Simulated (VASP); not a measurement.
The system is LuN.

```
Lu N
1.0
     0.00000    2.55153    2.55153
     2.55153    0.00000    2.55153
     2.55153    2.55153    0.00000
Lu N
1 1
Direct
  0.00000 0.00000 0.00000
  0.25000 0.25000 0.25000
```

The cell was built by a generator and needn't be a form met in nature.

Base run:

```yaml
Program: VASP 6.6.1
Functional: PBE
Potentials_or_basis: VASP PAW PBE potentials, release 64 (Lu, N)
Cutoff: 520 eV
k_mesh: 6 × 6 × 6
Occupations: gaussian, width 0.01 eV
Spin: no spin polarisation
```

Its results: band gap on the k mesh 2.18 eV, indirect (least direct gap 2.29 eV); pressure 3.3 GPa.

**Question.** The run is repeated on the same cell with these changes: functional from PBE to HSE06; k mesh from 6 × 6 × 6 to 4 × 4 × 4. What comes out?

**Answer.** Band gap on the k mesh 3.22 eV, indirect (least direct gap 3.43 eV); pressure 2.9 GPa.

Several settings changed at once, so the effect can't be laid on one alone.

Caveats: some runs use coarse meshes; spin-orbit coupling is left out, which moves the levels of the heavy elements; the PAW data sets were made with another functional, which shifts forces and pressure a little (some runs).

A k mesh can miss the band edges.

Wall times with 2 atoms in the input: PBE single point, 10 s; HSE06 single point, 11 min. They ran on one MPI rank of Intel Xeon 6975P-C (Granite Rapids). Launch command: `mpirun -np 1 vasp_std > vasp.out`. This isn't a like-for-like benchmark. The hosts were shared with other jobs, which can slow a run.
